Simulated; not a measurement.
Spin–orbit splittings in RuN

```
Ru N
1.0
     0.00000    2.15263    2.15263
     2.15263    0.00000    2.15263
     2.15263    2.15263    0.00000
Ru N
1 1
Direct
  0.00000 0.00000 0.00000
  0.50000 0.50000 0.50000
```

Atoms are numbered in the order listed.

The structure comes from a relaxation in the same program, started in the rocksalt type, and has space group Fm-3m. Whether it is a known phase or the ground state wasn't checked.

Spin polarisation is left out, and whether a magnetic state lies lower isn't shown here.

All numbers are computed: DFT, PBE, all-electron LAPW, scalar-relativistic; DFT, PBE, all-electron LAPW, Dirac equation with spin-orbit coupling.

Settings: a Γ-centred 14×14×14 k mesh, Fermi–Dirac smearing of 0.08 eV, basis error target 0.5 meV/atom, no spin polarisation.

Levels between -8 and 4 eV, each run counted from its own valence-band top where it has a gap, else its Fermi level. Scalar levels are listed once for both spins; with the coupling every spinor state is counted. Levels near the edges of the range can cross them.

(1) At Γ (0.000, 0.000, 0.000) the scalar-relativistic levels are -3.10 (×3), -2.54 (×3), -2.06 (×2). What are they with spin–orbit coupling?

(2) At W (0.500, 0.250, 0.750) the scalar-relativistic levels are -6.53, -6.23 (×2), -1.00 (×2), -0.02, 0.93, 2.06. What are they with spin–orbit coupling?

(3) At L (0.500, 0.500, 0.500) the scalar-relativistic levels are -6.93 (×2), -0.78 (×2), 0.40. What are they with spin–orbit coupling?

## Answers

(1) -3.19 (×4), -2.99 (×2), -2.59 (×2), -2.52 (×4), -2.05 (×4).

(2) -6.54 (×2), -6.29 (×2), -6.17 (×2), -1.04 (×2), -0.98 (×2), -0.04 (×2), 0.96 (×2), 2.06 (×2).

(3) -6.96 (×2), -6.91 (×2), -0.80 (×2), -0.79 (×2), 0.41 (×2).

Run times: of two timed runs behind this (inputs of 2 atoms), the shorter took 21 s of wall time and the longer 7 min, on one thread (processor not recorded). The program was a development build.
